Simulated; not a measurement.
The calculation used DFT PBE, scalar-relativistic, plane waves, PAW. Settings: cutoff 420 eV, Γ-centred meshes spaced at most about 0.3 Å⁻¹, and about 0.25 Å⁻¹ or finer for metals (2π included), Gaussian smearing. No spin polarisation.

All energies are static (0 K, no zero-point motion).

Question: Order these relaxed structures of GeBr5 by energy, lowest first, with the energy over the lowest of them.
A. Space group P6/mmm (No. 191), hexagonal, a = 5.545 Å, c = 9.111 Å. Around Ge lie 6 Br at 3.20 Å; Br on a site of symmetry mmm is surrounded by 4 Br at 2.77 Å; Br on a site of symmetry -6m2 has 3 Ge at 3.20 Å and 3 Br at 3.20 Å.
B. Space group P4/mmm (No. 123), tetragonal, a = 8.127 Å, c = 3.517 Å. Around Ge lie 2 Ge at 3.52 Å and 8 Br at 4.24 Å (long against covalent radii, as for large ions); Br on a site of symmetry m2m has 1 Br at 2.43 Å, 1 Br at 2.85 Å, 2 Br at 3.52 Å, 2 Br at 4.03 Å and 2 Ge at 4.24 Å; Br on a site of symmetry 4/mmm is surrounded by 4 Br at 2.85 Å and 2 Br at 3.52 Å.
C. Space group P-62m (No. 189), hexagonal, a = 9.667 Å, c = 3.158 Å. Ge has 6 Br at 2.60 Å and 2 Ge at 3.16 Å; Br on a site of symmetry -6 is surrounded by 2 Br at 3.16 Å; Br on a site of symmetry m2m has 2 Ge at 2.60 Å.
D. Space group P4/mmm (No. 123), tetragonal, a = 4.154 Å, c = 12.456 Å. Around Ge lie 4 Br at 2.94 Å; Br on a site of symmetry mmm has 4 Br at 2.94 Å; Br on a site of symmetry 4/mmm is surrounded by 2 Br at 2.55 Å and 4 Ge at 2.94 Å; Br on a site of symmetry 4mm is surrounded by 1 Br at 2.55 Å.
E. Space group R-3m (No. 166), trigonal, a = 6.161 Å, c = 27.497 Å. Around Ge lie 6 Br at 3.08 Å; Br on a site of symmetry 3m has 1 Br at 2.32 Å and 3 Br at 3.86 Å; Br on a site of symmetry 2/m is surrounded by 4 Br at 3.08 Å, 2 Ge at 3.08 Å and 2 Br at 3.86 Å.

Answer: C (0 meV/atom), A (228 meV/atom), E (250 meV/atom), D (357 meV/atom), B (436 meV/atom). Counting Br atoms around Ge (those within 1.25 times the shortest such distance or 1.15 times the sum of covalent radii; the shortest distance is added where it exceeds 1.18 times the sum of covalent radii): C has Ge 6; A has Ge 6 from 3.2 Å; E has Ge 6 from 3.1 Å; D has Ge 4 from 2.9 Å; B has Ge 8 from 4.2 Å. E holds Br–Br pairs (shortest 2.32 Å); D holds Br–Br units of three or more atoms (shortest 2.55 Å); B holds Br–Br pairs (shortest 2.43 Å) (bonds between like non-metal atoms; other contacts aren't counted). All come from invented guesses. Shaken at random and relaxed again, C came back.

The k mesh leaves some 4 meV/atom of noise in the energy of each metallic cell. No dispersion correction is applied, so the spacing and binding between layers, chains or molecules are poorly described (P-62m, P6/mmm, R-3m, P4/mmm at 35.8 Å³/atom, P4/mmm at 38.7 Å³/atom), and this can change margins and order among such cells. In P-62m, P6/mmm, R-3m, P4/mmm at 35.8 Å³/atom, P4/mmm at 38.7 Å³/atom an odd number of electrons in the primitive cell allows no gap without spin; a larger cell or a magnetic state could open one. Cells without such a test can be saddle points. Some candidate types were left out of the draw beforehand, so a known form may be missing.
